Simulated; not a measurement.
## Polymorphs of BeZn5O6

Level of theory: DFT PBE, scalar-relativistic, plane waves, PAW. Settings: cutoff 420 eV, Γ-centred meshes spaced at most about 0.3 Å⁻¹ (2π included), Gaussian smearing. No spin polarisation.

Energies over the elements count from the elements' standard structures at the same level (O₂ as a molecule), with no fitted energy shifts.

Temperature and zero-point effects are left out. Only the structures computed here compete, so a lower one can exist. Kohn–Sham gaps at this level usually fall short of measured ones.

Invented guesses were relaxed alike, and ends that match in structure were merged. ΔE counts from the first row. Coordination counts O atoms around Be and Zn (those within 1.25 times the shortest such distance or 1.15 times the sum of covalent radii, 1.27 where that leaves under three; a plus sign parts nearer from farther groups; the shortest distance is added where it exceeds 1.18 times the sum of covalent radii; a slash parts the counts of unlike sites). The ends were matched against large subsets of the Crystallography Open Database and the Materials Project, so a missing match doesn't prove that a structure is unreported.

| # | reached from | type and space group | atoms | Å³/atom | coordination | ΔE (meV/atom) | gap on mesh (eV) | in databases |
| --- | --- | --- | --- | --- | --- | --- | --- | --- |
| 1 | Be and Zn ordered on rock salt sites | P-3m1 (No. 164) | 12 | 9.5 | Be 6 from 2.0 Å, Zn 6 | 0 | 1.23 | no match |
| 2 | Be and Zn ordered on rock salt sites | Cmmm (No. 65) | 12 | 9.7 | Be 2+4, Zn 5/6 | 10 | 0.75 | no match |
| 3 | Be and Zn ordered on rock salt sites | Pmmm (No. 47) | 12 | 9.5 | Be 4+2 from 2.0 Å, Zn 6 | 11 | 0.93 | no match |

The lowest: Space group P-3m1 (No. 164), trigonal, a = 2.976 Å, c = 14.829 Å. Around Be lie 6 O at 1.99 Å; Zn on a site of symmetry 3m is surrounded by 6 O at 2.14 Å; Zn on a second site of symmetry 3m is surrounded by 6 O at 2.14–2.16 Å; around Zn on a site of symmetry -3m lie 6 O at 2.14 Å; O on its first site has 6 Zn at 2.14 Å; 2 more sites not described. Its energy over the elements is −1.354 eV/atom. A negative formation energy is needed for stability but isn't enough: competing phases decide. An observed structure of this formula, if there is one, may be missing.

```cif
data_structure
_symmetry_space_group_name_H-M 'P-3m1'
_symmetry_Int_Tables_number 164
_cell_length_a 2.9763
_cell_length_b 2.9763
_cell_length_c 14.8288
_cell_angle_alpha 90.000
_cell_angle_beta 90.000
_cell_angle_gamma 120.000
_cell_volume 113.76
loop_
_atom_site_label
_atom_site_type_symbol
_atom_site_symmetry_multiplicity
_atom_site_Wyckoff_symbol
_atom_site_fract_x
_atom_site_fract_y
_atom_site_fract_z
_atom_site_occupancy
Be1 Be 1 b 0.00000 0.00000 0.50000 1
Zn1 Zn 2 d 0.33333 0.66667 0.82765 1
Zn2 Zn 2 d 0.66667 0.33333 0.65527 1
Zn3 Zn 1 a 0.00000 0.00000 0.00000 1
O1 O 2 c 0.00000 0.00000 0.74140 1
O2 O 2 d 0.33333 0.66667 0.56713 1
O3 O 2 d 0.33333 0.66667 0.08619 1
```

The second: Space group Cmmm (No. 65), orthorhombic, a = 4.277 Å, b = 12.952 Å, c = 4.196 Å. Be is surrounded by 2 O at 1.79 Å and 4 O at 2.10–2.14 Å; Zn on a site of symmetry m2m has 5 O at 2.05–2.15 Å; Zn on a site of symmetry mmm has 6 O at 2.10–2.24 Å; around O on a site of symmetry m2m lie 6 Zn at 2.11–2.24 Å; 4 more sites not described. Counting O atoms around Be and Zn, the first has Be 6 from 2.0 Å, Zn 6 and the second has Be 2+4, Zn 5/6. Cells relaxed within their symmetry can be saddle points. Some structure types and database cells were kept out of the candidates from the start, so a known form may be missing.
